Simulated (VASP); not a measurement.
# SiH₃F: screened Coulomb integrals of an active space by constrained RPA

SiH₃F, molecule in box, 5 atoms in the cell. LDA, constrained RPA for the effective Coulomb interaction; PAW potentials F_GW, Si_GW, H_GW (LDA set).

Target states: HOMO-1 to LUMO; Empty bands asked for: 120; Cutoff of the response function (eV): 90.

## Input

INCAR.step1:
```
SYSTEM = SiH3F
  ENCUT = 420
  PREC = Accurate
  ISMEAR = -1
  SIGMA = 0.02
  LASPH = .TRUE.
  EDIFF = 1E-7
  GGA = CA
  ALGO = Normal
  NELM = 150
  LWAVE = .TRUE.
  LCHARG = .FALSE.
```

INCAR.step2, as INCAR.step1 but for:
```
- ALGO = Normal
- NELM = 150
+ ALGO = Exact
+ NELM = 1
+ NBANDS = 127
+ LOPTICS = .TRUE.
```

INCAR.step3:
```
SYSTEM = SiH3F
  ENCUT = 420
  PREC = Accurate
  ISMEAR = -1
  SIGMA = 0.02
  LASPH = .TRUE.
  GGA = CA
  ALGO = CRPA
  NBANDS = 128
  ENCUTGW = 90
  PRECFOCK = Fast
  LOCALIZED_BASIS = BLOCH
  LWAVE = .FALSE.
  LCHARG = .FALSE.
  NCRPA_BANDS = 6 7 8
  NTARGET_STATES = 6 7 8
```

KPOINTS:
```
k-points
0
Gamma
  1 1 1
```

POSCAR:
```
SiH3F
1.0
    7.1600000000      0.0000000000      0.0000000000
    0.0000000000      7.4100000000      0.0000000000
    0.0000000000      0.0000000000      7.3000000000
F Si H
1 1 3
Direct
    0.3495041900      0.5236234800      0.6576506800
    0.5335684300      0.4990485800      0.5359109600
    0.4761522400      0.4756612600      0.3423493200
    0.6348673200      0.3372942000      0.6019794400
    0.6504958100      0.6627058000      0.5570205400
```

Commands (each step's output is kept before the next begins):
```
cat potpaw_LDA.64/F_GW/POTCAR potpaw_LDA.64/Si_GW/POTCAR potpaw_LDA.64/H_GW/POTCAR > POTCAR
cp INCAR.step1 INCAR
mpirun -np 4 vasp_std > vasp.out
cp INCAR.step2 INCAR
mpirun -np 4 vasp_std > vasp.out
cp INCAR.step3 INCAR
mpirun -np 4 vasp_std > vasp.out
```

## Result

- Screened Coulomb integral, mean over all pairs of target states (eV): 7.13
- Bare Coulomb integral, mean over all pairs (eV): 8.52
- Screened exchange between different states, mean (eV): 0.34
- Bare exchange between different states, mean (eV): 0.52

Target levels:

| Band | Energy (eV) | Occupation |
|---|---|---|
| 6 | -7.51 | 1.00 |
| 7 | -7.50 | 1.00 |
| 8 | -0.57 | 0.00 |

Screened density-density integrals (eV):

| Band | 6 | 7 | 8 |
|---|---|---|---|
| 6 | 8.70 | 7.40 | 6.43 |
| 7 | 7.40 | 8.73 | 6.45 |
| 8 | 6.43 | 6.45 | 6.19 |

Screened exchange integrals (eV):

| Band | 6 | 7 | 8 |
|---|---|---|---|
| 6 | 8.70 | 0.66 | 0.18 |
| 7 | 0.66 | 8.73 | 0.18 |
| 8 | 0.18 | 0.18 | 6.19 |

Bare density-density integrals (eV):

| Band | 6 | 7 | 8 |
|---|---|---|---|
| 6 | 10.87 | 8.73 | 7.55 |
| 7 | 8.73 | 10.90 | 7.57 |
| 8 | 7.55 | 7.57 | 7.22 |

Limits: the cutoff lies under the usual one of these potentials, so the numbers hold a basis-set error; the molecule sits in a small periodic box, whose images bear on all the integrals, and no larger one was tried.

VASP 6.6.1 took 301 s on 4 cores (Intel Xeon Platinum 8488C (Sapphire Rapids)), a shared host.
